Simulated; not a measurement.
input.yaml

```yaml
crystal:
  lattice:
    - [3.1009392224, 0.0, 0.0]
    - [-1.5504696112, 2.6854921422, 0.0]
    - [0.0, 0.0, 32.0]
  atoms:
    - { symbol: Ge, position: [0.0, 0.0, 0.5055961618] }
    - { symbol: O, position: [0.3333333333, 0.6666666667, 0.5388244951] }
    - { symbol: S, position: [0.3333333333, 0.6666666667, 0.4555793431] }
  periodic: [true, true, false]
basis:
  ecutwfc: 420
kpoints:
  mp_grid: { grid: [15, 15, 1] }
hamiltonian:
  xc: pbe
  dispersion: d3bj
scf:
  occupations: { method: gaussian, width: 0.1 }
output:
  forces: true
  stress: true
  eigenvalues: true
  write_density: true
  write_potential: true
  elf: true
  volumetric_format: npy
relax:
  adjacent_minimum: "off"
  f_tol: 0.005
  max_steps: 80
  cell: { stress_2d_tol: 0.02 }
```

Launched with
```bash
dft run input.yaml --threads 1 --pin off --max-ram 3072MiB --backend cpu --events-out ev --progress --plain --runs-dir out
```

These are results of DFT PBE+D3(BJ), scalar-relativistic, plane waves, PAW, not measurements.

Part of what the program printed, abridged (final results; tables in files aren't shown):

```
SCF 5 converged in 6 iterations: F = -5763.134080 eV  dr2 = 2.27e-12
WARN: The output density's exchange-correlation potential varies sharply where the density is thin. Do not read a vacuum level from v_tot or v_xc, or from such a field of the output density. On a cell that repeats whose density bears no net charge and no dipole along the vacuum's axis use v_es (v_loc + v_h of the components); under efield.dipole_correction with no amplitude use v_es + v_field, which holds any external_charges[].barrier, or the levels of the report's work_function block, which leave it out; under a non-zero efield.amplitude the vacuum is tilted and has no level; on a cell that repeats and bears such a dipole with no correction it is tilted too, and efield.dipole_correction wi ...
SCF converged after 6 iterations
Free energy (F): -5763.134080 eV
Harris-Foulkes:  -5763.134080 eV  (|F-HF|=2.73e-12)
Internal energy: -5763.131216 eV  (E = F + TS)
E sigma→0 (E₀):  -5763.132648 eV
Entropy (-TS):   -0.002864 eV (-0.955 meV/atom)
Fermi energy:    -5.710785 eV
--- Per-component energies (eV) ---
  E_band       = -529.385432
  E_kinetic    = 391.686970
  E_local      = -52810.255161  (includes V_loc(G=0)·N_el)
  E_nonlocal   = 497.948558
  E_hartree    = 25996.643554
  E_xc         = -245.171004
  E_vxc        = -244.674624  (∫ρ·V_xc dr)
  E_paw        = -2780.406394  (= ΣΔE_a)
  E_vpaw       = -357.380754  (= ΣTr[D̂ρ^β])
  E_aug_tail   = 0.002577  (compensation charges beyond the density's cutoff)
  E_ewald      = 23186.951946
  E_disp       = -0.532262  (pairwise vdW)
  E_smearing   = -0.002864  (= −TS)
--- Forces (eV/Å), atoms counted from 1 ---
  atom   1  Ge     0.00000000     0.00000000    -0.00052897
  atom   2  O      0.00000000     0.00000000    -0.00038098
  atom   3  S      0.00000000     0.00000000     0.00091091
--- 2D stress c σ (N/m, compression-positive) ---
        0.000171       0.000000       0.000000
        0.000000       0.000171       0.000000
        0.000000       0.000000       0.000000
  P = ½ c Tr σ = 0.0002 N/m
--- Band table (eV; the first three rows and the last of 27) ---
  k-point 0: bands = ["-31.7622", "-31.7622", "-31.6976", "-31.6703", "-31.6703", "-25.7701", "-21.0108", "-13.7842", "-9.3359", "-9.3359", "-8.5357", "-6.4340", "-5.5248", "-5.5248", "-1.2580 (-1.2582°)", "-0.4326", "-0.0994"]
  k-point 1: bands = ["-31.7642", "-31.7591", "-31.6956", "-31.6733", "-31.6708", "-25.7263", "-20.9434", "-13.7668", "-9.6292", "-9.3869", "-8.5104", "-6.3433", "-5.7918", "-5.6342", "-1.1359 (-1.1362°)", "-0.5562", "-0.1998"]
  k-point 2: bands = ["-31.7702", "-31.7504", "-31.6913", "-31.6802", "-31.6723", "-25.5995", "-20.7437", "-13.7380", "-10.2632", "-9.5287", "-8.4624", "-7.1041", "-5.9102", "-5.4849", "-1.2802 (-1.2802°)", "-0.8184", "0.0649"]
  k-point 26: bands = ["-31.7855", "-31.7237", "-31.7200", "-31.7008", "-31.6448", "-24.4147", "-17.9868", "-15.3269", "-12.8732", "-11.3003", "-10.6119", "-9.8700", "-7.0288", "-4.8246", "-3.2823", "0.6050", "1.5224"]
  ° read free of the cell's end (the report's vacuum.weakly_bound_levels)
--- Relaxed structure (4 steps of the walk, 4 accepted, 1 SCFs on fresh bases) ---
  F+E_penalty+E_count = -5763.13408015 eV   max|allowed force component| = 9.106e-4 eV/Å   (the final SCF, on the basis selected at the relaxed cell)
  cell:  # Å, volume = 266.3290 Å³
    - [3.10005153, 0.0, 0.0]
    - [-1.55002576, 2.68472337, 0.0]
    - [0.0, 0.0, 32.0]
  atoms:
    - { symbol: Ge, position: [0.0, 0.0, 0.50567876] }
    - { symbol: O, position: [0.33333333, 0.66666666, 0.53880952] }
    - { symbol: S, position: [0.33333333, 0.66666666, 0.45551171] }
```

The relaxation met its thresholds.

Cost: the PBE+D3(BJ) cell relaxation behind this (3 atoms in its input) took 78 s (wall time) on one thread (processor not recorded). The program was a development build.
